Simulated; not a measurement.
Computed with DFT PBE, scalar-relativistic, plane waves, PAW. All cells share a 420 eV cutoff and Γ-centred k meshes spaced about 0.3 Å⁻¹ or finer (0.25 for metals, 2π included). No spin polarisation.

These are static total energies at zero pressure.

Two relaxed structures of Si2Sn3:

A.

Space group P4/mbm (No. 127). a = 7.774 Å, b = 7.774 Å, c = 3.836 Å, α = 90.00°, β = 90.00°, γ = 90.00°
| atom | site | symmetry | x | y | z |
| --- | --- | --- | --- | --- | --- |
| Si | 4g | m.2m | 0.3854 | 0.8854 | 0.0000 |
| Sn | 4h | m.2m | 0.1727 | 0.6727 | 0.5000 |
| Sn | 2a | 4/m.. | 0.0000 | 0.0000 | 0.0000 |

B.

Space group P-3m1 (No. 164). a = 4.652 Å, b = 4.652 Å, c = 6.626 Å, α = 90.00°, β = 90.00°, γ = 120.00°
| atom | site | symmetry | x | y | z |
| --- | --- | --- | --- | --- | --- |
| Si | 2d | 3m. | 0.6667 | 0.3333 | 0.7846 |
| Sn | 1a | -3m. | 0.0000 | 0.0000 | 0.0000 |
| Sn | 2d | 3m. | 0.6667 | 0.3333 | 0.3476 |

Question: Which is lower in energy, and by how much?

Answer: They are level within the accuracy (2 meV/atom apart, with B the lower in these runs). A has space group P4/mbm (No. 127), 23.2 Å³/atom and no gap on its mesh; B has the La2O3 (A sesquioxide) type, space group P-3m1 (No. 164), 24.8 Å³/atom and no gap. Counting Si atoms around Sn (those within 1.25 times the shortest such distance or 1.15 times the sum of covalent radii, 1.27 where that leaves under three; the shortest distance is added where it exceeds 1.18 times the sum of covalent radii; a slash parts the counts of unlike sites), A has Sn 4 from 3.1 Å/6 from 3.0 Å and B has Sn 4/6 from 3.0 Å. Even the lower one lies +0.32 eV/atom against the reference forms of the elements (uncorrected), so neither is stable at this level. Both come from trial cells of a structure search, whose lowest cell (R-3m, 29.6 Å³/atom) lies 165 meV/atom below the lower of the two.

The k mesh leaves some 4 meV/atom of noise in the energy of each metallic cell. Cells relaxed within their symmetry can be saddle points. Some types were kept out of the candidates beforehand, so the set may lack a known form.

Run times: 3 of the runs behind this (PBE cell relaxation; inputs of 5 to 10 atoms) took 90 s to 4.9 min of wall time each, on 1 to 4 threads of Arm Neoverse V2 or Intel Xeon Platinum 8488C (Sapphire Rapids). Launch command of the longest: `dft run input.yaml --threads 1 --pin off --max-ram 2560MiB --backend cpu --events-out ev --progress --plain --runs-dir out`. The hosts were shared, and the program was a development build.
